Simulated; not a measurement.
CsBr built on the zincblende prototype, relaxed with r2SCAN. The symmetry is F-43m (No. 216, cubic); conventional cell a = 8.184 Å, 68.51 Å³ an atom. Around Cs lie 4 Br at 3.54 Å; around Br lie 4 Cs at 3.54 Å.

The axes x, y and z are those of this cell:
```yaml
crystal:
  lattice:
    - [0.00000, 4.09177, 4.09177]
    - [4.09177, 0.00000, 4.09177]
    - [4.09177, 4.09177, 0.00000]
  atoms:
    - { symbol: Cs, position: [0.00000, 0.00000, 0.00000] }
    - { symbol: Br, position: [0.25000, 0.25000, 0.25000] }
```

Unstrained: With PBE the valence top lies at W and the conduction bottom at Γ, 3.970 eV higher; the smallest vertical gap, at Γ, is 4.155 eV. With r2SCAN the valence top lies at W and the conduction bottom at Γ, 4.556 eV higher; the smallest vertical gap, at Γ, is 4.739 eV. With HSE06 the valence top lies at W and the conduction bottom at Γ, 5.030 eV higher; the smallest vertical gap, at Γ, is 5.222 eV. Meshes: PBE 6×6×6, r2SCAN 6×6×6, HSE06 4×4×4. Strains are changes of length per length. After each strain the atoms were relaxed again with r2SCAN within the symmetry that the strain leaves, so tilts or polar shifts that break it weren't tested; points keep the names that they have in the unstrained zone. All values are calculated for a non-magnetic cell, which may be hypothetical.

Problem. Estimate what uniaxial +5.07 % along z, other directions held does to the gap.

Solution. PBE: the gap goes from 3.970 to 3.899 eV (-0.071 eV); the edges go from W → Γ to (3/8, -1/2, -1/8) → Γ. r2SCAN: the gap goes from 4.556 to 4.504 eV (-0.052 eV); the edges go from W → Γ to (3/8, -1/2, -1/8) → Γ. HSE06: the gap goes from 5.030 to 4.954 eV (-0.076 eV); the edges go from W → Γ to (3/8, -1/2, -1/8) → Γ. The r2SCAN energy rises by 5.0 meV an atom.

Problem. Estimate what isotropic +1.98 % on every length does to the gap.

Solution. PBE: the gap goes from 3.970 to 3.897 eV (-0.073 eV). r2SCAN: the gap goes from 4.556 to 4.505 eV (-0.051 eV). HSE06: the gap goes from 5.030 to 4.951 eV (-0.079 eV). The r2SCAN energy rises by 6.3 meV an atom.

Spin-orbit coupling is left out.

The meshes of the hybrids are coarse, so their gaps aren't converged to the digits shown.

Wall time of the runs with 2 atoms in the input: PBE single point (3 runs), 3.4 to 5.8 s each; r2SCAN single point (3 runs), 6.9 to 17 s each; HSE06 single point (3 runs), 2 to 5.5 min each. They ran on 2 to 4 threads (processor not recorded). Launch command of the longest: `dft run input.yaml --threads 2 --pin off --max-ram 2211MiB --backend cpu --events-out ev --progress --plain --runs-dir out`. This isn't a like-for-like benchmark. The program was a development build.
